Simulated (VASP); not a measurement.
A run of VASP 6.6.1 is set up as follows.

Contents of INCAR:

```
  ALGO = Fast
  DIPOL = 0.5 0.5 0.270
  EDIFF = 1E-6
  ENCUT = 520
  GGA = PE
  IDIPOL = 3
  ISIF = 2
  ISMEAR = 0
  LASPH = True
  LCHARG = False
  LDIPOL = True
  LREAL = False
  LWAVE = False
  NBANDS = 20
  NELM = 60
  PREC = Accurate
  SIGMA = 0.1
```

File KPOINTS:

```
k-points
0
Gamma
  18 18 1
```

The input POSCAR:

```
GeSe2
1.0
    3.5347711042      0.0000000000      0.0000000000
   -1.7673855521      3.0612015728      0.0000000000
    0.0000000000      0.0000000000     31.4790576718
Ge Se
1 2
Direct
    0.6666666667      0.3333333333      0.2700207893
    0.3333333333      0.6666666667      0.3235821025
    0.3333333333      0.6666666667      0.2164594762
```

Potentials or basis: VASP PAW PBE potentials, release 64 (Ge_d, Se).

Launch:

```sh
$ cat potpaw_PBE.64/Ge_d/POTCAR potpaw_PBE.64/Se/POTCAR > POTCAR
$ mpirun -np 1 vasp_std > vasp.out
```

(1) Predict the band gap on the k mesh.

(2) Predict the largest force.

## Answers

(1) none (metal or under the smearing width).

(2) 0.015 eV/Å.

The PBE single point behind this (3 atoms in its input) took 3.4 min (wall time) on one MPI rank of Intel Xeon 6975P-C (Granite Rapids). The host was shared, so the time is rough.
